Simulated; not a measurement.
# CsYS2, relaxed

The start is CsYS2, a borrowed structure type, volume estimated. Where does it settle when we relax cell and atoms, and what is it like there?

Computed, not measured: unnamed code, DFT, LDA, no spin polarisation, plane waves, PAW.

## 1. The system as given

It takes space group R-3m (No. 166, trigonal). Conventional cell: a = 4.322 Å, b = 4.322 Å, c = 21.681 Å, α = 90.00°, β = 90.00°, γ = 120.00°. Y (site symmetry -3m) has 6 S at 2.99 Å as nearest neighbours. Around Cs (site symmetry -3m) lie 6 S at 3.18 Å. S (site symmetry 3m) is surrounded by 3 Y at 2.99 Å and 3 Cs at 3.18 Å.

Its coordinates follow in the input file.

The first density is read from a saved solution for the starting cell.

## 2. The relaxation

Contents of input.yaml:

```yaml
crystal:
  lattice:
    - [4.322064, 0.0, 0.0]
    - [-2.161032, 3.743021, 0.0]
    - [-2.161032, 1.247674, 7.227082]
  atoms:
    - { symbol: "Y", position: [0.5, 0.5, 0.5] }
    - { symbol: Cs, position: [0.0, 0.0, 0.0] }
    - { symbol: S, position: [0.2426, 0.7574, 0.7278] }
    - { symbol: S, position: [0.7574, 0.2426, 0.2722] }
  symmetry: { tolerance: 0.0003 }
kpoints:
  mp_grid: { grid: [7, 7, 7], shift: [0, 0, 0] }
magnetization:
  spin_polarized: false
scf:
  occupations: { method: fermi_dirac, width: 0.0152 }
  lower_state_search: "off"
hamiltonian:
  pseudopotentials: { kind: paw }
  xc: lda
basis:
  ecutwfc: 420
  fft_grid_basis: typed
relax:
  max_steps: 40
  cell: { p_target: 0.0 }
output:
  forces: true
  stress: true
  eigenvalues: true
  bader: true
  populations: true
  elf: true
  write_potential: true
  volumetric_format: npy
  dos:
    e_range: [-12, 8]
    de: 0.05
    projected: { site_lists: { Cs: [Cs], S: [S], "Y": ["Y"] } }
  write_density: true
checkpoint:
  read: saved_state
```

Command:

```sh
$ dft run input.yaml --threads 2 --pin off --max-ram 3584MiB --backend cpu --events-out ev --progress --plain --runs-dir out
```

What does the calculation give? Wanted: moves; energy gained; largest move; cell; volume; pressure at the end; gap; least direct gap; Bader charges.

The runs gave:

| quantity | value |
| --- | --- |
| moves | 5 |
| energy gained | 318.8 meV/atom |
| largest move | 0.33 Å (S) |
| space group (0.01 Å), before / after | R-3m / R-3m |
| cell | a = 3.990 Å, b = 3.990 Å, c = 8.174 Å, α = 75.87°, β = 104.13°, γ = 120.00° |
| volume | 27.03 Å³/atom (-7.5 %) |
| pressure at the end | 0.00 GPa |
| formation energy (elements from separate runs) | -1.97 eV/atom |
| gap (mesh) | 1.88 eV, indirect |
| least direct gap | 2.41 eV |
| Bader charges | Y +1.88, Cs +0.74, S -1.31 e |

**Reading.** The volume shrank by 7.5 %, and the largest move of an atom is 0.33 Å apart from the change of the cell; the energy fell by 318.8 meV per atom. The shape changed more than that tells: the edges moved by -8, -8, +7 %. With 12 symmetry operations imposed, the end may be a saddle point towards distortions that break them. The levels show a gap of 1.88 eV, with the least direct gap at 2.41 eV. A semilocal functional usually gives too small a gap. Against the elements' reference phases (Y hcp, Cs bcc, alpha-S8 (Fddd); separate runs with the same functional) the formation energy is -1.97 eV per atom, so it holds against falling apart into elements. By Bader's partition Y gives up most (+1.88 e) and S takes most (-1.31 e).

Timing: the run behind this (4 atoms in its input) needed 47 s of wall time on 2 threads of AMD EPYC 7R43 (Zen 3), with a peak memory of 0.53 GiB. The host was shared, so the time is rough. The program was a development build.
